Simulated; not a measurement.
# GaAsO4: 69Ga NMR of the central transition

Cell: a diffraction structure from the COD, its atoms then relaxed with PBE in this cell.

Space group P3_121 (No. 152); a = 5.0250, c = 11.4080 Å, γ = 120.00°.

| site | Wyckoff | site symmetry | x | y | z |
| --- | --- | --- | --- | --- | --- |
| Ga | 3a | .2. | 0.4483 | 0.0000 | 0.3333 |
| As | 3b | .2. | 0.4476 | 0.0000 | 0.8333 |
| O7 | 6c | 1 | 0.3933 | 0.3204 | 0.3809 |
| O13 | 6c | 1 | 0.3934 | 0.2980 | 0.8700 |

One atom of each set is listed.

Method: Kohn–Sham DFT, r2SCAN, plane waves and PAW, scalar-relativistic, 500 eV cutoff, Γ-centred 5×5×2 k-points, Fermi–Dirac smearing 0.02 eV.

69Ga has I = 3/2 and Q = 171.0 mb (Pyykkö 2018); at 9.4 T its Larmor frequency is ν₀ = 96.3 MHz. Only the quadrupole interaction is simulated: positions count from each site's isotropic chemical shift, and J coupling is left out, as are shift anisotropy and dipolar coupling, which fast spinning averages.

Problem. What does the 69Ga spectrum (fast magic-angle spinning) show for each site?

Solution. 

| site | first shell | C_Q (MHz) | η | P_Q (MHz) | δ_QIS (ppm) | breadth (kHz) |
| --- | --- | --- | --- | --- | --- | --- |
| Ga | 4 O at 1.85–1.86 Å | -7.32 | 0.71 | 7.92 | -169 | 37.4 |

δ_QIS = −(ν_Q²/30ν₀²)[I(I+1) − 3/4](1 + η²/3) × 10⁶ ppm with ν_Q = 3|C_Q|/[2I(2I−1)]; it falls as 1/B₀² in ppm, and the breadth as 1/B₀ in kHz.

The broadest static pattern spans 120 kHz. The table holds for spinning faster than that; slower spinning leaves sidebands.

At this cell the principal stresses reach 5 GPa in size with r2SCAN, which can matter for small gradients. The largest force is 0.6 eV/Å, so the atoms aren't at the calculated equilibrium and relaxing them would move these values.

Hardware: 1 thread of Intel Xeon Platinum 8488C (Sapphire Rapids) (x86_64; 64 cores open to the job, memory cap 2.5 GiB, no GPU), a shared host with a load of 0.8 a core. Wall time 68 s, CPU time 67 s, peak memory 1.2 GiB.
